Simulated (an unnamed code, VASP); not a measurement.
Two plane-wave programs on Fe

```xyz
1
Lattice="0.0000 1.7144 1.7144 1.7144 0.0000 1.7144 1.7144 1.7144 0.0000" Properties=species:S:1:pos:R:3 pbc="T T T"
Fe    0.0000    0.0000    0.0000
```

Alike in both runs: task single point; functional RPBE; k mesh 17 × 17 × 17; occupations fermi-dirac, width 0.1 eV; no spin polarisation.

```csv
,VASP,unnamed code
version,VASP 6.6.1,unnamed code
potentials or method,"VASP PAW PBE potentials, release 64 (Fe)","plane waves (420 eV) with PAW, scalar-relativistic"
plane-wave cutoff (eV),520,420
valence electrons in the cell,8,16
```

|  | VASP | unnamed code | unnamed code less VASP |
| --- | --- | --- | --- |
| pressure (GPa) | 11.3 | 12.0 | +0.74 |

The two sets of potentials don't hold the same shells in valence.

Caveats: the PAW data sets were made with another functional, which shifts forces and pressure a little (VASP); the run has no spin polarisation. Spin polarisation is off, so any magnetic state and its effect on volume and gap are missing.

Run times:

- unnamed code: 0.97 s of wall time on 2 threads of an Arm Neoverse V1.

Each run was timed once on a host shared with other jobs, which can slow it. A run may also have computed things that aren't shown. The unnamed code was a development build. These times show the scale of the cost.
